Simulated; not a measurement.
A relaxed cell of NbSnSe₄ is given with its symmetry left out. The cell was found from a proposed guess, not taken from experiment.

Method: DFT PBE, scalar-relativistic, plane waves, PAW. Cutoff 420 eV, Γ-centred mesh, Gaussian smearing, no spin polarisation.

```cif
data_structure
_symmetry_space_group_name_H-M 'P 1'
_symmetry_Int_Tables_number 1
_cell_length_a 6.6670
_cell_length_b 3.6937
_cell_length_c 6.7969
_cell_angle_alpha 90.000
_cell_angle_beta 90.001
_cell_angle_gamma 90.000
_cell_volume 167.38
loop_
_atom_site_label
_atom_site_type_symbol
_atom_site_fract_x
_atom_site_fract_y
_atom_site_fract_z
_atom_site_occupancy
Nb1 Nb 0.00000 0.00000 0.00000 1
Sn1 Sn 0.00000 0.50000 0.50000 1
Se1 Se 0.23513 0.00000 0.69369 1
Se2 Se 0.76487 0.00000 0.30631 1
Se3 Se 0.23282 0.50000 0.15531 1
Se4 Se 0.76718 0.50000 0.84469 1
```

Formation energies are uncorrected and refer to the elements' standard structures at the same level. The references include grey tin.

Question: Find its symmetry and describe it.

Answer: P2/m (No. 10), with Nb and Sn ordered on cadmium iodide sites. Conventional cell: a = 6.667 Å, b = 3.694 Å, c = 6.797 Å, β = 90.0°. Nb is surrounded by 6 Se at 2.61–2.63 Å; Sn is surrounded by 6 Se at 2.76–2.81 Å; Se on its first site has 1 Nb at 2.61 Å and 2 Sn at 2.76 Å; around Se on its second site lie 2 Nb at 2.63 Å and 1 Sn at 2.81 Å.

Question: What is its formation energy per atom?

Answer: −0.54 eV/atom. Whether it is stable depends on the other phases of the system, which aren't compared here.

Question: Is it a metal?

Answer: Yes, bands cross the Fermi level on the 6×8×6 mesh.

The last run used a 6×8×6 mesh (in the run's order of axes) for its 6-atom cell and Gaussian smearing of 0.10 eV. Weakly bound directions are ill-defined at this level, which has no dispersion term. An odd number of electrons in the primitive cell allows no gap without spin; a larger cell or a magnetic state could open one. The cell is a metal run without spin; a magnetic state may lie lower. The reference form of Se is held partly by dispersion forces, which this level lacks. Symmetry constrained the relaxation, so the result can be a saddle point.

Wall times with 6 atoms in the input, where recorded: PBE single point, 1.7 min; PBE cell relaxation (2 runs), 30 s to 10 min each. They ran on one thread of Arm Neoverse V1. Launch command: `dft run input.yaml --threads 1 --pin off --max-ram 2560MiB --backend cpu --events-out ev --progress --plain --runs-dir out`. The times give a sense of scale, and aren't a controlled comparison. The hosts were shared, so the times are rough. The program was a development build.
